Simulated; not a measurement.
# Two states of LiCuO2

```
Li Cu O
1.0
     1.37482    2.38125    0.00000
    -2.74964    4.76251    0.00000
     0.00000   -1.58750    4.65293
Li Cu O
2 2 4
Direct
  0.00000 0.00000 0.00000
  0.00000 0.50000 0.00000
  0.50000 0.25000 0.50000
  0.50000 0.75000 0.50000
  0.23750 0.11875 0.71250
  0.23750 0.61875 0.71250
  0.76250 0.38125 0.28750
  0.76250 0.88125 0.28750
```

Method: r2SCAN; PAW, plane waves to 500 eV, 8×4×8 Γ-centred mesh, gaussian occupations (width 0.1107 eV), atoms fixed.

State A: Cu3 up, Cu4 up, O5 up, O6 up, O7 up, O8 up (collinear spin). State B: Cu3 up, Cu4 down (collinear spin).

Problem. Compare the two self-consistent states.

Solution. State A is lower by 21.8 meV an atom at zero smearing.

```
state  free energy (meV/atom)  largest moment in a small sphere (μB)  net moment (μB/cell)  gap on mesh (eV)  pressure (GPa)  largest force (eV/Å)
    A                     0.0                                   1.08                  4.00              0.76            37.1                  2.90
    B                    21.8                                   1.06                  0.00              0.66            37.1                  2.82
```

Origin: a known structure type with other elements, at an estimated volume, so it need not be a known compound. Caveats: atoms or cell far from equilibrium.

Time and hardware: of two timed runs behind this (inputs of 8 atoms), the shorter took 2.5 min of wall time and the longer 2.6 min, on one thread (processor not recorded). The program was a development build.
